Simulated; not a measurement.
NaH built on the wurtzite prototype (no longer in that coordination), relaxed with r2SCAN, was run in a PAW code under altered settings. All numbers are computed, without spin polarisation but where a row says otherwise.

```yaml
crystal:
  lattice:
    - [3.95328, 0.00000, 0.00000]
    - [-1.97664, 3.42364, 0.00000]
    - [0.00000, 0.00000, 4.82829]
  atoms:
    - { symbol: Na, position: [0.33333, 0.66667, 0.93750] }
    - { symbol: Na, position: [0.66667, 0.33333, 0.43750] }
    - { symbol: H, position: [0.33333, 0.66667, 0.43750] }
    - { symbol: H, position: [0.66667, 0.33333, 0.93750] }
```

The base run's other keys:
```yaml
kpoints:
  mp_grid: { grid: [6, 6, 4] }
hamiltonian:
  xc: pbesol
scf:
  occupations: { method: fixed }
  n_extra_bands: 5
```

It takes 6 iterations with 1289 plane waves at 420 eV and 21 k points, and leaves a mean stress of -0.09 GPa. The gap over this mesh is 3.073 eV. It ran on 4 threads of Arm Neoverse N1, on a shared host.

Outcomes, with energy and stress as changes against the base:
```csv
setting,outcome,ΔF (meV/atom),Δ mean stress (GPa),gap on the mesh (eV),iterations,wall time
basis.xc_grid: 3,converged,0.0,0.00,3.073,6,0.73 s
scf.n_extra_bands: 24,converged,0.0,0.00,3.073,6,0.88 s
basis.ecutwfc: 200,"converged, warned",+1512,-0.19,3.010,6,0.41 s
scf.eigensolver.kind: dense,cut off,–,–,–,4,66 s
scf.occupations: cold 0.2,converged,0.0,0.00,3.073,5,0.64 s
scf.occupations: methfessel_paxton 0.2,converged,0.0,0.00,3.073,5,0.64 s
scf.mixing.ndim: 1,converged,0.0,0.00,3.073,14,0.9 s
basis.ecutwfc: 350,"converged, warned",+3.8,-0.01,3.073,6,0.6 s
hamiltonian.dispersion: d3bj,converged,-115,-1.19,3.073,6,0.68 s
basis.ecutwfc: 750,converged,-0.9,0.00,3.073,6,1.2 s
scf.occupations: cold 0.05,converged,0.0,0.00,3.073,5,0.65 s
scf.occupations: methfessel_paxton 0.5,converged,0.0,0.00,3.073,5,0.64 s
scf.occupations: gaussian 0.001,converged,0.0,0.00,3.073,6,0.69 s
"kpoints.mp_grid.grid: [0, 4, 4]",refused,–,–,–,–,0.1 s
basis.ecutrho_ratio: 1,"converged, warned",-38,+1.12,3.221,6,0.75 s
```
A dash marks a value that wasn't obtained or can't be compared. «Cut off» means the job's short time limit, which needn't be the setting's fault. Stress is positive in compression. The base took 0.85 s.

- basis.ecutwfc: 200. 437 plane waves in place of 1289. The free energy moves by +1512 meV an atom, the mean stress by -0.19 GPa and the gap on the mesh by -0.063 eV (to 3.010). The basis is too small: these are errors of the cutoff. Warned: cutoff below recommended.
- scf.eigensolver.kind: dense. It was cut off at its time limit, after 4 iterations (the base needs 6).
- basis.ecutwfc: 350. 975 plane waves in place of 1289. The free energy moves by +3.8 meV an atom, the mean stress by -0.01 GPa and the gap on the mesh by 0.000 eV (to 3.073). The basis is too small: these are errors of the cutoff. Warned: cutoff below recommended.
- hamiltonian.dispersion: d3bj. The free energy moves by -115 meV an atom, the mean stress by -1.19 GPa and the gap on the mesh by 0.000 eV (to 3.073). A pairwise correction adds to energy, forces and stress and leaves the bands alone.
- kpoints.mp_grid.grid: [0, 4, 4]. It is rejected at once. Error: invalid value for `kpoints.mp_grid.grid`: each dimension must be in 1..=255
- basis.ecutrho_ratio: 1. The free energy moves by -38 meV an atom, the mean stress by +1.12 GPa and the gap on the mesh by +0.148 eV (to 3.221). A density grid this coarse aliases the density, so the change is an error. Warned: cutoff below recommended.

Within 1 meV an atom, 0.1 GPa and 0.005 eV of the base stay: basis.xc_grid: 3; scf.n_extra_bands: 24; scf.occupations: cold 0.2; scf.occupations: methfessel_paxton 0.2; scf.mixing.ndim: 1; basis.ecutwfc: 750; scf.occupations: cold 0.05; scf.occupations: methfessel_paxton 0.5; scf.occupations: gaussian 0.001.
